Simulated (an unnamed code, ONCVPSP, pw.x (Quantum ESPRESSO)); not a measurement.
pw.x on bcc Ru: one setting changed

Potential: optimised norm-conserving Vanderbilt (ONCV), ONCVPSP 4.0.1.1 (patched build), PBE; core [Ar] 3d10, reference 4s2 4p6 4d6 5s2; waves: 4s+5s: rc 1.40 bohr, ncon 4, nbas 7, qcut 9.9 1/bohr, 2 projectors; 4p: rc 1.90 bohr, ncon 5, nbas 9, qcut 5.8 1/bohr, 2 projectors, debl 0.7 Ha; 4d: rc 1.70 bohr, ncon 4, nbas 9, qcut 10.5 1/bohr, 2 projectors, debl 1.7 Ha; local part: polynomial inside 1.00 bohr (lpopt 5, dvloc0 1 Ha); core correction: Teter function, fcfact 3.5, rcfact 1.15. In the p channel the program set the typed energies aside and used -1.823, 0.250 Ha.

The reference run (k-mesh 15³, cutoffs 90/360 Ry, Fermi–Dirac 0.01 Ry, mixing_beta 0.4, conv_thr 1e-9, no spin) gives 1.96 GPa at 14.192 Å³/atom, where all-electron LAPW gives 1.63 GPa. This run, with its own iteration cap, changes electron_maxstep to 4, a wrong or extreme entry chosen on purpose.

```
&control
  calculation='scf', prefix='x', pseudo_dir='./', outdir='./tmp', tstress=.true., disk_io='none'
/
&system
  ibrav=0, nat=1, ntyp=1, ecutwfc=90, ecutrho=360, nbnd=16,
  occupations='smearing', smearing='fd', degauss=0.01
/
&electrons
  conv_thr=1e-09, mixing_beta=0.4, electron_maxstep=4
/
ATOMIC_SPECIES
Ru 1.0 Ru.UPF
CELL_PARAMETERS angstrom
  -1.52520377 1.52520377 1.52520377
  1.52520377 -1.52520377 1.52520377
  1.52520377 1.52520377 -1.52520377
ATOMIC_POSITIONS crystal
Ru 0.0000 0.0000 0.0000
K_POINTS automatic
15 15 15 0 0 0
```

```bash
pw.x < Ru.scf.in > Ru.scf.out
```

Task: How does the run end?

Result: It does not reach self-consistency within its iteration cap.

```
Message from routine setup:
     using ibrav=0 with symmetry is DISCOURAGED, use correct ibrav instead
     lattice parameter (alat)  =       4.9921  a.u.
     unit-cell volume          =      95.7724 (a.u.)^3
     number of electrons       =        16.00
     number of Kohn-Sham states=           16
     kinetic-energy cutoff     =      90.0000  Ry
     charge density cutoff     =     360.0000  Ry
     scf convergence threshold =      1.0E-09
     Exchange-correlation= PBE
     number of k points=   120  Fermi-Dirac smearing, width (Ry)=  0.0100
     iteration #  1     ecut=    90.00 Ry     beta= 0.40
     total energy              =    -194.51345022 Ry
     estimated scf accuracy    <       0.01446903 Ry
     iteration #  2     ecut=    90.00 Ry     beta= 0.40
     total energy              =    -194.51581257 Ry
     estimated scf accuracy    <       0.00040411 Ry
     iteration #  3     ecut=    90.00 Ry     beta= 0.40
     total energy              =    -194.51585999 Ry
     estimated scf accuracy    <       0.00010833 Ry
     iteration #  4     ecut=    90.00 Ry     beta= 0.40
     total energy              =    -194.51586323 Ry
     estimated scf accuracy    <       0.00000078 Ry
     convergence NOT achieved after   4 iterations: stopping
     Message from routine punch:
     Nothing written, as per user request (disk_io='none')
```

The run took about 24 s on one core of a shared host (Neoverse-N1, 64 threads, 124 GiB, load 59).

The version of Quantum ESPRESSO was 7.5.
